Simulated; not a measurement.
Theory: DFT PBE, scalar-relativistic, plane waves, PAW. Cutoff 420 eV, Γ-centred meshes of about 0.25 Å⁻¹ or finer for metals and 0.3 Å⁻¹ for insulators (2π included), Gaussian smearing. No spin polarisation.

All energies are static (0 K, no zero-point motion).

Two relaxed structures of MgW:

A.

```xyz
2
Lattice="2.7173 0.0000 0.0000 0.0000 2.7173 0.0000 0.0000 0.0000 4.6391" Properties=species:S:1:pos:R:3 pbc="T T T"
Mg    0.0000    0.0000    0.0000
W     1.3586    1.3586    2.3196
```

B.

```xyz
4
Lattice="0.0000 3.2367 3.2367 3.2367 0.0000 3.2367 3.2367 3.2367 0.0000" Properties=species:S:1:pos:R:3 pbc="T T T"
Mg    1.6184    1.6184    1.6184
Mg    0.0000    0.0000    0.0000
W     4.8551    4.8551    4.8551
W     3.2367    3.2367    3.2367
```

Question: Which would you expect to be lower, and how large is the difference?

Answer: B is lower, by 23 meV/atom. A has the CuAu (L1_0) type, space group P4/mmm (No. 123), 17.1 Å³/atom and no gap on its mesh; B has the NaTl (B32) type, space group Fd-3m (No. 227), 17.0 Å³/atom and no gap. Counting all near atoms (those within 1.25 times the shortest distance at each site; a plus sign parts nearer from farther groups), A has Mg 4+8, W 4+8 and B has Mg 8+6, W 8+6. Even the lower one lies +0.47 eV/atom against the reference forms of the elements (uncorrected), so neither is stable at this level. In A, Mg has 4 Mg at 2.72 Å and 8 W at 3.01 Å; around W lie 4 W at 2.72 Å and 8 Mg at 3.01 Å. In B, around Mg lie 4 Mg at 2.80 Å, 4 W at 2.80 Å and 6 W at 3.24 Å; W has 4 Mg at 2.80 Å, 4 W at 2.80 Å and 6 Mg at 3.24 Å. Both come from trial cells of a structure search. The part of the Crystallography Open Database at hand lists MgW in space group No. 13, which no cell shown has.

The k mesh leaves some 4 meV/atom of noise in the energy of each metallic cell. These runs have no spin–orbit coupling, which can matter for W. With atoms moved at random, A (by 31 meV/atom) fell into a lower structure. B had no clear such test and can be a saddle point.

Of two of the runs behind this (PBE cell relaxation; inputs of 2 to 4 atoms), the shorter took 7.1 s of wall time and the longer 25 s, on one thread of Intel Xeon Platinum 8488C (Sapphire Rapids). Launch command: `dft run input.yaml --threads 1 --pin off --max-ram 2560MiB --backend cpu --events-out ev --progress --plain --runs-dir out`. The hosts were shared with other jobs. The program was a development build.
